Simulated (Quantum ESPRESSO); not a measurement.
# ZrNi3 (P6/mmm) in Quantum ESPRESSO: reference runs

Reference runs on ZrNi3: the cell as given.

Everything below comes from runs of Quantum ESPRESSO 7.5. Logs are shortened: lines on timing, memory, paths and dates and some standing lists are left out, and cuts for length are marked.

### Step 1. The structure

Symmetry: P6/mmm, No. 191, hexagonal system. Conventional cell: a = 3.920 Å, b = 3.920 Å, c = 4.526 Å, α = 90.00°, β = 90.00°, γ = 120.00°. Zr (site symmetry 6/mmm) is surrounded by 2 Ni at 2.26 Å. Ni (site symmetry -6m2) is surrounded by 6 Ni at 2.26 Å. Ni (site symmetry 6/mmm) is surrounded by 6 Ni at 2.26 Å and 2 Zr at 2.26 Å.

The cell was built by a generator and needn't be a form met in nature.

### Step 2. Single point, PBE, collinear spin, ferromagnetic start

pw.in

```
&CONTROL
  calculation = 'scf'
  prefix = 'pwscf'
  outdir = './tmp'
  pseudo_dir = './pseudo'
  tprnfor = .true.
  tstress = .true.
  disk_io = 'low'
/
&SYSTEM
  ibrav = 0
  nat = 4
  ntyp = 2
  ecutwfc = 55
  ecutrho = 440
  nbnd = 47
  occupations = 'smearing'
  smearing = 'fd'
  degauss = 0.00367493
  nspin = 2
  starting_magnetization(1) = 0
  starting_magnetization(2) = 0.0556
/
&ELECTRONS
  conv_thr = 8d-10
  electron_maxstep = 120
  mixing_beta = 0.3
/
ATOMIC_SPECIES
Zr    91.2240 Zr_pbe_v1.uspp.F.UPF
Ni    58.6934 ni_pbe_v1.4.uspp.F.UPF
CELL_PARAMETERS angstrom
   3.9197678600    0.0000000000    0.0000000000
  -1.9598839300    3.3946185500    0.0000000000
   0.0000000000    0.0000000000    4.5263969700
ATOMIC_POSITIONS crystal
Zr     0.0000000000    0.0000000000    0.5000000000
Ni     0.3333333300    0.6666666700    0.0000000000
Ni     0.6666666700    0.3333333300    0.0000000000
Ni     0.0000000000    0.0000000000    0.0000000000
K_POINTS automatic
8 8 6 0 0 0
```

pp_density.in

```
&INPUTPP
  prefix = 'pwscf'
  outdir = './tmp'
  filplot = 'density.dat'
  plot_num = 0
/
&PLOT
  nfile = 1
  filepp(1) = 'density.dat'
  iflag = 3
  output_format = 6
  fileout = 'density.cube'
/
```

pp_potential.in

```
&INPUTPP
  prefix = 'pwscf'
  outdir = './tmp'
  filplot = 'potential.dat'
  plot_num = 11
/
&PLOT
  nfile = 1
  filepp(1) = 'potential.dat'
  iflag = 3
  output_format = 6
  fileout = 'potential.cube'
/
```

pp_spin.in

```
&INPUTPP
  prefix = 'pwscf'
  outdir = './tmp'
  filplot = 'spin.dat'
  plot_num = 6
/
&PLOT
  nfile = 1
  filepp(1) = 'spin.dat'
  iflag = 3
  output_format = 6
  fileout = 'spin.cube'
/
```

Potentials or basis: SSSP 1.3 efficiency PBE.

Started as:

```
> OMP_NUM_THREADS=1 pw.x -in pw.in > pw.out
> OMP_NUM_THREADS=1 pp.x -in pp_density.in > pp_density.out
> OMP_NUM_THREADS=1 pp.x -in pp_potential.in > pp_potential.out
> OMP_NUM_THREADS=1 pp.x -in pp_spin.in > pp_spin.out
```

pw.out:

```text
This program is part of the open-source Quantum ESPRESSO suite
     for quantum simulation of materials; please cite
[... 9 lines left out ...]
     --------------------
     sticks:   dense  smooth     PW     G-vecs:    dense   smooth      PW
     Sum        1663     847    253                63303    22487    3621

     Using Slab Decomposition

     bravais-lattice index     =            0
     lattice parameter (alat)  =       7.4073  a.u.
     unit-cell volume          =     406.4439 (a.u.)^3
     number of atoms/cell      =            4
     number of atomic types    =            2
     number of electrons       =        66.00
     number of Kohn-Sham states=           47
     kinetic-energy cutoff     =      55.0000  Ry
     charge density cutoff     =     440.0000  Ry
     scf convergence threshold =      8.0E-10
     mixing beta               =       0.3000
     number of iterations used =            8  plain     mixing
     Exchange-correlation=  SLA  PW   PBX  PBC
                           (   1   4   3   4   0   0   0)

     celldm(1)=   7.407288  celldm(2)=   0.000000  celldm(3)=   0.000000
     celldm(4)=   0.000000  celldm(5)=   0.000000  celldm(6)=   0.000000

     crystal axes: (cart. coord. in units of alat)
               a(1) = (   1.000000   0.000000   0.000000 )
               a(2) = (  -0.500000   0.866025   0.000000 )
               a(3) = (   0.000000   0.000000   1.154761 )

     reciprocal axes: (cart. coord. in units 2 pi/alat)
               b(1) = (  1.000000  0.577350 -0.000000 )
               b(2) = (  0.000000  1.154701  0.000000 )
               b(3) = (  0.000000 -0.000000  0.865980 )

     PseudoPot. # 1 for Zr read from file:
     Zr_pbe_v1.uspp.F.UPF
     Pseudo is Ultrasoft + core correction, Zval = 12.0
     Generated by new atomic code, or converted to UPF format
     Using radial grid of  887 points,  6 beta functions with:
                l(1) =   0
                l(2) =   0
                l(3) =   1
                l(4) =   1
                l(5) =   2
                l(6) =   2
     Q(r) pseudized with  6 coefficients,  rinner =    1.200   1.200   1.200
                                                       1.200   1.200

     PseudoPot. # 2 for Ni read from file:
     ni_pbe_v1.4.uspp.F.UPF
     Pseudo is Ultrasoft + core correction, Zval = 18.0
     Generated by new atomic code, or converted to UPF format
     Using radial grid of  865 points,  6 beta functions with:
                l(1) =   0
                l(2) =   0
                l(3) =   1
                l(4) =   1
                l(5) =   2
                l(6) =   2
     Q(r) pseudized with 10 coefficients,  rinner =    0.980   0.980   0.980
                                                       0.980   0.980

     atomic species   valence    mass     pseudopotential
     Zr               12.00    91.22400     Zr( 1.00)
     Ni               18.00    58.69340     Ni( 1.00)

     Starting magnetic structure
     atomic species   magnetization
     Zr              0.000
     Ni              0.056

     24 Sym. Ops., with inversion, found

   Cartesian axes

     site n.     atom                  positions (alat units)
         1        Zr     tau(   1) = (   0.0000000   0.0000000   0.5773807  )
         2        Ni     tau(   2) = (  -0.0000000   0.5773503   0.0000000  )
         3        Ni     tau(   3) = (   0.5000000   0.2886751   0.0000000  )
         4        Ni     tau(   4) = (   0.0000000   0.0000000   0.0000000  )

     number of k points=    40  Fermi-Dirac smearing, width (Ry)=  0.0037
                       cart. coord. in units 2pi/alat
        k(    1) = (   0.0000000   0.0000000   0.0000000), wk =   0.0026042
        k(    2) = (   0.0000000   0.0000000   0.1443299), wk =   0.0052083
        k(    3) = (   0.0000000   0.0000000   0.2886599), wk =   0.0052083
        k(    4) = (   0.0000000   0.0000000  -0.4329898), wk =   0.0026042
        k(    5) = (   0.0000000   0.1443376   0.0000000), wk =   0.0156250
        k(    6) = (   0.0000000   0.1443376   0.1443299), wk =   0.0312500
[... 32 lines left out ...]
        k(   39) = (   0.2500000   0.5773503   0.2886599), wk =   0.0312500
        k(   40) = (   0.2500000   0.5773503  -0.4329898), wk =   0.0156250

     Dense  grid:    63303 G-vectors     FFT dimensions: (  50,  50,  60)

     Smooth grid:    22487 G-vectors     FFT dimensions: (  36,  36,  45)

     Check: negative core charge=   -0.000010
     Generating pointlists ...
     new r_m :   0.2382 (alat units)  1.7642 (a.u.) for type    1
     new r_m :   0.2382 (alat units)  1.7641 (a.u.) for type    2

     Initial potential from superposition of free atoms

     starting charge      59.9979, renormalised to      66.0000

     negative rho (up, down):  3.333E-02 3.334E-02
     Starting wfcs are   52 randomized atomic wfcs

     Self-consistent Calculation

     iteration #  1     ecut=    55.00 Ry     beta= 0.30
     Davidson diagonalization with overlap
     ethr =  1.00E-02,  avg # of iterations =  6.0

     negative rho (up, down):  3.023E-02 3.018E-02

     total energy              =   -1084.61938183 Ry
     estimated scf accuracy    <     137.45936961 Ry

     total magnetization       =     0.50 Bohr mag/cell
     absolute magnetization    =     0.56 Bohr mag/cell
[... 277 lines left out ...]
     iteration # 25     ecut=    55.00 Ry     beta= 0.30
     Davidson diagonalization with overlap
     ethr =  1.96E-12,  avg # of iterations =  2.0

     negative rho (up, down):  3.058E-02 3.058E-02

     Magnetic moment per site  (integrated on atomic sphere of radius R)
     atom   1 (R=0.238)  charge=  8.1490  magn= -0.0000
     atom   2 (R=0.238)  charge= 16.2721  magn= -0.0000
     atom   3 (R=0.238)  charge= 16.2721  magn= -0.0000
     atom   4 (R=0.238)  charge= 16.4644  magn= -0.0000

     End of self-consistent calculation

 ------ SPIN UP ------------

          k = 0.0000 0.0000 0.0000 (  2823 PWs)   bands (ev):

   -88.9612 -88.1612 -88.1049 -49.6056 -49.3044 -49.3044 -48.7886 -48.7886
   -48.5489 -48.5489 -48.2720 -48.2254 -34.6916 -12.7838 -12.6136 -12.6136
     7.0064  10.6601  11.2431  11.2431  11.6788  11.8872  11.8872  12.2827
    12.2827  12.8518  12.8518  12.8655  12.8655  14.1413  14.5688  14.5688
    15.3940  15.8116  15.8116  15.9495  17.8015  17.8015  22.2418  22.2418
    22.5601  22.9154  24.0441  24.0441  28.0969  28.4497  28.6025

          k = 0.0000 0.0000 0.1443 (  2804 PWs)   bands (ev):
[... 154 lines left out ...]
   -88.9594 -88.1439 -88.1242 -49.6062 -49.3289 -49.2826 -48.7489 -48.7356
   -48.6250 -48.5634 -48.2571 -48.2411 -34.6750 -12.8586 -12.7051 -12.6385
    10.2293  10.2294  10.5396  11.0773  11.3212  11.5944  11.6661  12.0052
    12.4619  13.0597  13.4825  13.6881  14.0433  14.3203  14.5261  14.6719
    14.6763  14.9587  15.3212  16.1137  16.9590  17.5299  19.1876  19.5106
    20.0041  23.1556  24.1581  25.5034  26.2147  28.7366  30.9606

          k = 0.0000-0.5774-0.4330 (  2812 PWs)   bands (ev):

   -88.9594 -88.1439 -88.1242 -49.6066 -49.3289 -49.2826 -48.7489 -48.7356
   -48.6250 -48.5634 -48.2571 -48.2411 -34.6715 -12.8869 -12.7056 -12.6394
    10.1889  10.2518  10.7669  11.2763  11.4642  11.6734  11.7196  11.9833
    12.9134  13.0967  13.7130  13.9729  14.0073  14.2235  14.2375  14.3065
    14.6367  14.6458  15.3211  15.8374  16.0498  17.5361  19.0923  19.1663
    20.8021  22.9613  23.3901  25.9372  27.5537  30.4145  30.7304

          k = 0.1250 0.2165 0.0000 (  2809 PWs)   bands (ev):

   -88.9605 -88.1563 -88.1106 -49.6053 -49.3126 -49.3020 -48.7771 -48.7505
   -48.5884 -48.5535 -48.2676 -48.2300 -34.6893 -12.7793 -12.6480 -12.6238
     7.6942  10.7069  10.9550  10.9716  11.1353  11.2466  12.0481  12.4876
    12.9075  12.9584  13.0610  13.1949  13.3047  13.6751  13.7198  14.5189
    15.8208  16.1201  16.2029  16.4207  17.7319  18.6729  19.1336  19.4844
    22.7321  24.0264  24.9699  25.9440  26.7649  27.3992  27.9353
[... 165 lines left out ...]
   -88.9592 -88.1382 -88.1301 -49.6066 -49.3095 -49.2942 -48.8075 -48.6717
   -48.6456 -48.5559 -48.2524 -48.2459 -34.6709 -12.8854 -12.6900 -12.6667
    10.2035  10.3153  10.4738  11.3113  11.3776  11.7644  12.0619  12.4890
    12.7821  13.5011  13.6819  13.8813  13.9841  14.0035  14.4399  14.5404
    14.5938  14.7365  14.9251  15.1733  15.7539  18.8700  19.0430  19.1512
    19.3346  20.7191  26.2797  28.2864  28.3227  28.9634  29.3790

 ------ SPIN DOWN ----------

          k = 0.0000 0.0000 0.0000 (  2823 PWs)   bands (ev):

   -88.9613 -88.1612 -88.1050 -49.6057 -49.3045 -49.3045 -48.7887 -48.7887
   -48.5490 -48.5490 -48.2719 -48.2254 -34.6917 -12.7838 -12.6137 -12.6137
     7.0064  10.6601  11.2431  11.2431  11.6787  11.8872  11.8872  12.2827
    12.2827  12.8518  12.8518  12.8654  12.8654  14.1413  14.5688  14.5688
    15.3940  15.8114  15.8114  15.9494  17.8015  17.8015  22.2418  22.2418
    22.5600  22.9152  24.0441  24.0441  28.0969  28.4498  28.6025

          k = 0.0000 0.0000 0.1443 (  2804 PWs)   bands (ev):
[... 154 lines left out ...]
   -88.9595 -88.1440 -88.1243 -49.6063 -49.3290 -49.2827 -48.7490 -48.7357
   -48.6251 -48.5635 -48.2571 -48.2411 -34.6751 -12.8585 -12.7051 -12.6386
    10.2294  10.2294  10.5397  11.0773  11.3212  11.5944  11.6661  12.0051
    12.4619  13.0597  13.4824  13.6881  14.0433  14.3203  14.5261  14.6718
    14.6764  14.9586  15.3211  16.1136  16.9590  17.5298  19.1875  19.5105
    20.0041  23.1556  24.1580  25.5033  26.2146  28.7365  30.9606

          k = 0.0000-0.5774-0.4330 (  2812 PWs)   bands (ev):

   -88.9595 -88.1440 -88.1243 -49.6067 -49.3290 -49.2827 -48.7490 -48.7357
   -48.6251 -48.5635 -48.2571 -48.2411 -34.6715 -12.8869 -12.7056 -12.6395
    10.1889  10.2518  10.7670  11.2763  11.4642  11.6734  11.7196  11.9832
    12.9134  13.0967  13.7130  13.9729  14.0073  14.2235  14.2373  14.3065
    14.6367  14.6457  15.3210  15.8374  16.0497  17.5360  19.0922  19.1663
    20.8022  22.9614  23.3899  25.9372  27.5536  30.4145  30.7303

          k = 0.1250 0.2165 0.0000 (  2809 PWs)   bands (ev):

   -88.9606 -88.1563 -88.1107 -49.6054 -49.3127 -49.3021 -48.7772 -48.7506
   -48.5885 -48.5536 -48.2676 -48.2300 -34.6893 -12.7793 -12.6481 -12.6239
     7.6943  10.7069  10.9550  10.9716  11.1353  11.2465  12.0480  12.4876
    12.9075  12.9583  13.0610  13.1948  13.3047  13.6751  13.7197  14.5188
    15.8207  16.1200  16.2029  16.4205  17.7319  18.6730  19.1336  19.4844
    22.7320  24.0264  24.9700  25.9440  26.7648  27.3992  27.9351
[... 165 lines left out ...]
   -88.9593 -88.1383 -88.1302 -49.6066 -49.3096 -49.2942 -48.8076 -48.6718
   -48.6457 -48.5560 -48.2524 -48.2458 -34.6709 -12.8854 -12.6901 -12.6667
    10.2036  10.3153  10.4738  11.3113  11.3776  11.7644  12.0619  12.4890
    12.7821  13.5011  13.6819  13.8813  13.9841  14.0035  14.4399  14.5403
    14.5937  14.7363  14.9250  15.1731  15.7539  18.8698  19.0429  19.1513
    19.3346  20.7189  26.2798  28.2863  28.3227  28.9632  29.3790

     the Fermi energy is    15.2007 ev

!    total energy              =   -1128.90830717 Ry
     estimated scf accuracy    <          5.5E-10 Ry
     smearing contrib. (-TS)   =      -0.00179282 Ry
     internal energy E=F+TS    =   -1128.90651435 Ry

     The total energy is F=E-TS. E is the sum of the following terms:
     one-electron contribution =    -907.75711746 Ry
     hartree contribution      =     487.38459555 Ry
     xc contribution           =    -124.57931516 Ry
     ewald contribution        =    -583.95467728 Ry

     total magnetization       =    -0.00 Bohr mag/cell
     absolute magnetization    =     0.00 Bohr mag/cell

     convergence has been achieved in  25 iterations

     negative rho (up, down):  3.058E-02 3.058E-02

     Forces acting on atoms (cartesian axes, Ry/au):

     atom    1 type  1   force =     0.00000000    0.00000000   -0.00000000
     atom    2 type  2   force =    -0.00000000   -0.00000000    0.00000000
     atom    3 type  2   force =     0.00000000   -0.00000000   -0.00000000
     atom    4 type  2   force =     0.00000000    0.00000000   -0.00000000

     Total force =     0.000000     Total SCF correction =     0.000000

     Computing stress (Cartesian axis) and pressure

     negative rho (up, down):  3.058E-02 3.058E-02
          total   stress  (Ry/bohr**3)                   (kbar)     P=      140.54
   0.00119215  -0.00000000   0.00000000          175.37       -0.00        0.00
  -0.00000000   0.00119215   0.00000000           -0.00      175.37        0.00
   0.00000000   0.00000000   0.00048187            0.00        0.00       70.89

=------------------------------------------------------------------------------=
   JOB DONE.
=------------------------------------------------------------------------------=
```

It took 4.3 min on 1 thread of AMD EPYC 7R13 (Zen 3), shared host; peak memory 0.44 GiB.

What came out:

```
Free energy                                           : -15359.5800 eV
Pressure                                              : 14.1 GPa
Band gap on the k mesh                                : none (metal or under the smearing width)
Net moment                                            : 0.00 μB per cell
Absolute moment                                       : 0.00 μB per cell
Valence electrons inside the program's atomic spheres : Zr 8.15; Ni 16.27, 16.46
```

Stress tensor (GPa, compression positive):
```
17.54  0.00  0.00
 0.00 17.54  0.00
 0.00  0.00  7.09
```

Levels at points of the mesh, in eV from the Fermi level:
Spin up:
| k point | band 30 | band 31 | band 32 | band 33 | band 34 | band 35 | band 36 | band 37 |
| --- | --- | --- | --- | --- | --- | --- | --- | --- |
| (0.00, 0.00, 0.00) | -1.06 | -0.63 | -0.63 | 0.19 | 0.61 | 0.61 | 0.75 | 2.60 |
| (0.00, 0.00, -0.50) | -1.69 | -0.94 | -0.64 | -0.64 | -0.37 | 1.00 | 1.00 | 1.23 |
| (0.00, -0.50, 0.00) | -0.84 | -0.72 | -0.43 | 0.12 | 0.84 | 1.24 | 1.31 | 2.31 |
| (0.00, -0.50, -0.50) | -0.98 | -0.96 | -0.89 | -0.56 | -0.55 | 0.12 | 0.64 | 0.85 |
Spin down:
```csv
k point,band 31,band 32,band 33,band 34,band 35,band 36
"(0.00, 0.00, 0.00)",-0.63,-0.63,0.19,0.61,0.61,0.75
"(0.00, 0.00, -0.50)",-0.94,-0.64,-0.64,-0.37,1.00,1.00
"(0.00, -0.50, 0.00)",-0.72,-0.43,0.12,0.84,1.24,1.31
"(0.00, -0.50, -0.50)",-0.96,-0.89,-0.56,-0.56,0.12,0.64
```

Caveat: negative density in the last step hints at a falsely converged state.
